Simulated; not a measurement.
**Gradients around a point defect in HgTe with Se replacing Te**

Defect: Se replacing Te, neutral cell, 24 atoms; a supercell of HgTe (space group P3_121) built from a computed structure from the Materials Project (it need not be an observed phase), with the ions relaxed around the defect (PBE).

```xyz
24
Lattice="9.3109 0.0000 0.0000 -4.6554 8.0635 0.0000 0.0000 0.0000 10.4232" Properties=species:S:1:pos:R:3 pbc="T T T"
Hg    0.7478    1.2952    0.0000
Hg   -1.5787    5.3116   -0.0203
Hg    5.3893    1.2886    0.0203
Hg    3.0542    5.2901    0.0000
Hg   -1.5574    2.7472    6.9218
Hg   -3.9165    6.7986    6.9371
Hg    2.9901    2.7443    6.8883
Hg    0.7449    6.7825    6.9607
Hg    3.1578    0.0249    3.5014
Hg    0.8816    3.9616    3.5349
Hg    7.8460    0.0075    3.4861
Hg    5.5014    4.0363    3.4625
Se    1.1679    2.0229    5.2116
Te   -1.2166    5.9823    5.2204
Te    5.7891    1.9376    5.2028
Te    3.4486    5.9731    5.2116
Te   -1.1859    2.1043    1.7635
Te   -3.5434    6.1210    1.7050
Te    3.4321    2.1089    1.7546
Te    1.1163    6.0570    1.7826
Te    2.4153    0.0251    8.6597
Te    0.1103    4.0267    8.6685
Te    7.0726   -0.0081    8.7182
Te    4.6874    3.9953    8.6406
```

Atoms are numbered from 1 in the order listed; like atoms form one site, named after its first atom.

The defect sits at fractional position (0.2509, 0.2509, 0.5000).

All values are calculated (DFT, r2SCAN, plane waves and PAW, scalar-relativistic, 500 eV cutoff, Γ-centred 3×3×2 k-points, Fermi–Dirac smearing 0.01 eV), not measured.

V_zz is the principal component of the electric field gradient with the largest magnitude, η = (V_xx − V_yy)/V_zz and C_Q = eQV_zz/h.

Moments used: Q(201Hg) = 387.0 mb. A dash for C_Q marks nuclei without such a moment.

The last gradient column comes from a run on the pure host: its own cell of 6 atoms at the same lattice, r2SCAN, 8×8×4 k-points, ions relaxed with PBE. Small differences can come from the two k-meshes. The host run has forces up to 0.2 eV/Å, so its positions are off equilibrium and its gradients hang on them.

Task: What gradients do the nuclei at and around the defect feel?

Result: The run is not spin-polarised.

```csv
site,atoms alike,distance (Å),V_zz (10²¹ V/m²),η,C_Q (MHz),V_zz (η) in the pure host
Se,1,0.00,-27.3,0.56,–,Te -35.0 (0.66)
Hg7,2,2.58,-46.8,0.10,-438,-44.4 (0.09)
Hg5,2,3.30,-48.8,0.12,-457,-44.4 (0.09)
Hg6,2,3.74,-47.6,0.10,-445,-44.4 (0.09)
Te19,2,4.13,-38.2,0.55,–,-35.0 (0.66)
Te17,2,4.18,-37.3,0.58,–,-35.0 (0.66)
Te16,1,4.56,-37.8,0.53,–,-35.0 (0.66)
Te14,2,4.62,-39.2,0.56,–,-35.0 (0.66)
Hg8,2,5.09,-45.9,0.08,-429,-44.4 (0.09)
Te18,2,5.29,-38.9,0.56,–,-35.0 (0.66)
Te20,2,5.29,-39.6,0.61,–,-35.0 (0.66)
Hg2,2,6.73,-46.4,0.10,-435,-44.4 (0.09)
```

The nearest sites are listed, then the nearest (where missing) and the farthest of each element, and those where the tensor moves most: 12 of 14 sites, with |V_zz| up to 46.3 on the others.

Against the pure host, among the host's own atoms, the gradient tensor moves most on Te20 at 5.29 Å, by 5.41 along its most changed direction (V_zz from -35.0 to -39.6); on Hg2, the farthest listed (6.73 Å), it moves by 2.03.

The impurity has 2 Hg at 2.58 Å, angle 107°; also 2 Hg at 3.30 Å.

The defect repeats with the cell of 24 atoms, so it feels its images. Te16, Te14, Hg8 and Hg2 lie about as near to a second image as to the first, so V_zz and η there (zeros too) aren't those beside a lone defect. The relaxation keeps the site symmetry 2 of the start, so the impurity can move only along its axis; a start off the site could end lower. Spin–orbit coupling is left out, which by the program's warning shifts gradients at and beside heavy atoms such as Hg by some per cent, and by up to a factor of two.

Hardware: 4 threads of Intel Xeon 6975P-C (Granite Rapids) (x86_64; 40 cores open to the job, memory cap 8.0 GiB, no GPU), a shared host with a load of 0.5 a core. Wall time 72 s, CPU time 4.4 min, peak memory 6.1 GiB.
